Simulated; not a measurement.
AgBr (rocksalt), relaxed with r2SCAN. Space group Fm-3m (No. 225), cubic; conventional cell a = 5.785 Å, 24.21 Å³ an atom. Ag has 6 Br at 2.89 Å; Br has 6 Ag at 2.89 Å.

The axes x, y and z are those of this cell:
```xyz
2
Lattice="0.0000 2.8927 2.8927 2.8927 0.0000 2.8927 2.8927 2.8927 0.0000" Properties=species:S:1:pos:R:3 pbc="T T T"
Ag    0.0000    0.0000    0.0000
Br    2.8927    2.8927    2.8927
```

Unstrained: With PBE the valence top lies at L and the conduction bottom at Γ, 0.678 eV higher; the smallest vertical gap, at Γ, is 2.529 eV. The r2SCAN gap is indirect, 1.293 eV (L to Γ), below the direct gap of 3.205 eV at Γ. The HSE06 gap is indirect, 2.030 eV (L to Γ), below the direct gap of 3.774 eV at Γ. Meshes: PBE 8×8×8, r2SCAN 8×8×8, HSE06 6×6×6. Strains are changes of length per length. After each strain the atoms were relaxed again with r2SCAN within the symmetry that the strain leaves, so tilts or polar shifts that break it weren't tested; points keep the names that they have in the unstrained zone. The values are computed, spin-unpolarised, and not measurements.

(1) Apply uniaxial +3.13 % along x, other directions held. How far does the gap move, against the unstrained cell?

(2) Estimate what epitaxial -2.6 % in the xy plane, free normal strain +2.95 % does to the gap.

(3) One strain changed the r2SCAN stress by xx +1.18, yy +1.18, zz +2.49 GPa (compression positive) and the gap by -0.095 eV (PBE), -0.093 eV (r2SCAN), -0.109 eV (HSE06). Which kind of strain was it, and roughly how large?

## Answers

(1) PBE: the gap goes from 0.678 to 0.602 eV (-0.076 eV). r2SCAN: the gap goes from 1.293 to 1.204 eV (-0.089 eV). HSE06: the gap goes from 2.030 to 1.944 eV (-0.086 eV). The r2SCAN energy rises by 4.3 meV an atom.

(2) PBE: the gap goes from 0.678 to 0.509 eV (-0.169 eV). r2SCAN: the gap goes from 1.293 to 1.119 eV (-0.174 eV). HSE06: the gap goes from 2.030 to 1.837 eV (-0.193 eV). The r2SCAN energy rises by 7.7 meV an atom.

(3) Uniaxial -3.04 % along z, other directions held. The pattern of the stress gives the kind; the size needs the stiffness, so it is an estimate.

Spin-orbit coupling is left out.

The meshes of the hybrids are coarse, so their gaps aren't converged to the digits shown.

Wall times with 2 atoms in the input: PBE single point (4 runs), 0.94 to 1.9 s each; r2SCAN single point (4 runs), 2.3 to 4.4 s each; HSE06 single point (4 runs), 50 to 64 s each. They ran on 2 to 4 threads (processor not recorded). Launch command of the longest: `dft run input.yaml --threads 4 --pin off --max-ram 3686MiB --backend cpu --events-out ev --progress --plain --runs-dir out`. Each time covers all that its run computed. The program was a development build.
